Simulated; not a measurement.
**Stability checks on a candidate for ScAl3**

It was reached by relaxing an invented guess, and it needn't be the stable form of this composition.

Level of theory: DFT PBE, scalar-relativistic, plane waves, PAW. The final run on the 8-atom cell used 420 eV, a Γ-centred 6×6×8 mesh, 0.10 eV smearing and no spin polarisation.

```
CELL_PARAMETERS angstrom
5.86782 0.00000 0.00000
-2.93391 5.08168 0.00000
0.00000 0.00000 4.68615
ATOMIC_POSITIONS crystal
Sc 0.66667 0.33333 0.25000
Sc 0.33333 0.66667 0.75000
Al 0.84159 0.15841 0.75000
Al 0.31682 0.15841 0.75000
Al 0.84159 0.68318 0.75000
Al 0.15841 0.84159 0.25000
Al 0.68318 0.84159 0.25000
Al 0.15841 0.31682 0.25000
```

Formation energies are uncorrected and refer to the elements' standard structures at the same level.

Q: These tests were run: energy against the elements; phonons on a 1×1×2 q mesh; elastic tensor. What do they show?

A:

| test | result |
| --- | --- |
| energy against the elements | −0.40 eV/atom |
| phonons on a 1×1×2 q mesh | no imaginary mode on the mesh |
| elastic tensor | least eigenvalue 37 GPa |

It fails none of these tests. Whether a mixture of other phases lies lower isn't tested here.

The run for the phonons used a 6×6×8 k mesh and Fermi–Dirac smearing of 0.15 eV. The run for the elastic tensor used a 6×6×8 k mesh and Fermi–Dirac smearing of 0.15 eV. Another cell of ScAl3 relaxed alike, in Pm-3m, lies 50 meV/atom lower, so this cell isn't the stable form at this level.

Wall times, where recorded: PBE single point (2 runs, 8 atoms), 5.2 to 17 s each; PBE cell relaxation (3 runs, 4 to 8 atoms), 26 to 70 s each; PBE phonon run, 5.2 min; PBE elastic-constant run (8 atoms), 9.5 min. They ran on one thread of Intel Xeon Platinum 8259CL (Skylake/Cascade Lake). Each time covers all that its run computed. The hosts were shared, so the times are rough. The program was a development build.
